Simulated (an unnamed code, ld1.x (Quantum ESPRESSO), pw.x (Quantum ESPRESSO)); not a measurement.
## Equation-of-state test of one ultrasoft potential (Li (Z = 3))

- Element: lithium
- Generator: ld1.x (Quantum ESPRESSO) 7.5
- Type: ultrasoft
- Functional: PBE
- Relativity: scalar-relativistic
- Frozen core: none
- Valence charge: 3
- Reference configuration: 1s2 2s1 2p0
- Partial waves: 1s (bound): rcut 0.90, rcutus 1.15 bohr; 2s (bound): rcut 0.90, rcutus 1.15 bohr; 2p (bound, empty): rcut 3.50, rcutus 4.65 bohr; 2p channel at 1.85 Ry: rcut 3.50, rcutus 4.65 bohr; 3d channel at -0.05 Ry: rcut 2.75, rcutus 3.70 bohr
- Local potential: all-electron potential smoothed inside 3.90 bohr (lloc = -2)
- Core correction: none
- Augmentation charge: PSQ, inside the norm-conserving radii

Crystal test: fcc Li in pw.x 7.5, no spin, 13³ k-points, Fermi–Dirac smearing 0.01 Ry, cutoffs 85/680 Ry. The reference is all-electron LAPW (unnamed code) with the same functional, mesh and smearing; V0 and B0 come from Birch–Murnaghan fits to the pressures at five volumes. Errors are pseudo minus all-electron; Δ is the rms difference of the E(V) curves that follow from these fits, minima aligned, over ±6 % about the mean V0. Mesh and smearing are coarse, so the numbers serve the comparison and aren't converged zero-temperature values; the lattice is a test structure that the element need not adopt.

| V (Å³/atom) | P all-electron (GPa) | P pseudo (GPa) |
| --- | --- | --- |
| 19.331 | 0.71 | 13.88 |
| 19.839 | 0.31 | 11.71 |
| 20.348 | -0.05 | 10.03 |
| 20.857 | -0.37 | 8.70 |
| 21.365 | -0.66 | 7.65 |

All-electron: a0 = 4.329 Å (V0 = 20.28 Å³/atom), B0 = 13.7 GPa.

Pseudopotential: mean pressure error (GPa): +10.40. The pressure does not cross zero within the volumes sampled, so no fit is given. The largest radius (4.65 bohr) exceeds half the bond length (2.90 bohr), so the spheres overlap, which is one possible source of error among others. This is a poor potential for the solid. Atomic configuration tests: test run stopped at test 2 of 4 (negative rho), 1 before it not solved.

Q: At the middle volume, how do free energy and pressure move when the wave cutoff is lowered (ecutrho held at 680 Ry)?

A:

```json
{"cutoff (Ry)": "38", "shift of F (meV/atom)": "+166.2", "shift of P (GPa)": "-2.84"}
{"cutoff (Ry)": "51", "shift of F (meV/atom)": "+43.0", "shift of P (GPa)": "-1.09"}
{"cutoff (Ry)": "68", "shift of F (meV/atom)": "+4.5", "shift of P (GPa)": "-0.25"}
```

Input at the middle volume:

```
&control
  calculation='scf', prefix='x', pseudo_dir='./', outdir='./tmp', tstress=.true., disk_io='none'
/
&system
  ibrav=0, nat=1, ntyp=1, ecutwfc=85, ecutrho=680, nbnd=8,
  occupations='smearing', smearing='fd', degauss=0.01
/
&electrons
  conv_thr=1e-09, mixing_beta=0.4, electron_maxstep=70
/
ATOMIC_SPECIES
Li 1.0 Li.UPF
CELL_PARAMETERS angstrom
  0.00000000 2.16685863 2.16685863
  2.16685863 0.00000000 2.16685863
  2.16685863 2.16685863 0.00000000
ATOMIC_POSITIONS crystal
Li 0.0000 0.0000 0.0000
K_POINTS automatic
13 13 13 0 0 0
```

```bash
pw.x < Li.scf.in > Li.scf.out
```

Lines of the output:

```
Message from routine setup:
     using ibrav=0 with symmetry is DISCOURAGED, use correct ibrav instead
     lattice parameter (alat)  =       5.7909  a.u.
     unit-cell volume          =     137.3151 (a.u.)^3
     number of electrons       =         3.00
     number of Kohn-Sham states=            8
     kinetic-energy cutoff     =      85.0000  Ry
     charge density cutoff     =     680.0000  Ry
     scf convergence threshold =      1.0E-09
     Exchange-correlation= PBE
     number of k points=    84  Fermi-Dirac smearing, width (Ry)=  0.0100
     iteration #  1     ecut=    85.00 Ry     beta= 0.40
     total energy              =     -14.43295816 Ry
     estimated scf accuracy    <       0.00309517 Ry
     iteration #  2     ecut=    85.00 Ry     beta= 0.40
     total energy              =     -14.43348060 Ry
     estimated scf accuracy    <       0.00119356 Ry
     iteration #  3     ecut=    85.00 Ry     beta= 0.40
     total energy              =     -14.43365333 Ry
     estimated scf accuracy    <       0.00003200 Ry
     iteration #  4     ecut=    85.00 Ry     beta= 0.40
     total energy              =     -14.43366932 Ry
     estimated scf accuracy    <       0.00001447 Ry
     iteration #  5     ecut=    85.00 Ry     beta= 0.40
     total energy              =     -14.43367964 Ry
     estimated scf accuracy    <       0.00000128 Ry
     iteration #  6     ecut=    85.00 Ry     beta= 0.40
     total energy              =     -14.43367960 Ry
     estimated scf accuracy    <       0.00000010 Ry
     iteration #  7     ecut=    85.00 Ry     beta= 0.40
     total energy              =     -14.43367991 Ry
     estimated scf accuracy    <       0.00000047 Ry
     iteration #  8     ecut=    85.00 Ry     beta= 0.40
     total energy              =     -14.43367996 Ry
     estimated scf accuracy    <       0.00000004 Ry
     iteration #  9     ecut=    85.00 Ry     beta= 0.40
     total energy              =     -14.43367997 Ry
     estimated scf accuracy    <       0.00000002 Ry
     iteration # 10     ecut=    85.00 Ry     beta= 0.40
     total energy              =     -14.43367997 Ry
     estimated scf accuracy    <          6.0E-09 Ry
     iteration # 11     ecut=    85.00 Ry     beta= 0.40
     the Fermi energy is     1.5774 ev
!    total energy              =     -14.43367998 Ry
     estimated scf accuracy    <          7.7E-11 Ry
     smearing contrib. (-TS)   =      -0.00343346 Ry
     The total energy is F=E-TS. E is the sum of the following terms:
     one-electron contribution =      -9.77434437 Ry
     hartree contribution      =       3.84118917 Ry
     xc contribution           =      -3.45849757 Ry
     ewald contribution        =      -5.03859376 Ry
     convergence has been achieved in  11 iterations
          total   stress  (Ry/bohr**3)                   (kbar)     P=      100.27
     Message from routine punch:
     Nothing written, as per user request (disk_io='none')
```

The run at the middle volume (84 k-points, 11 iterations) took about 28 s on one core of a shared host (Neoverse-V1, 32 threads, 247 GiB, load 22).
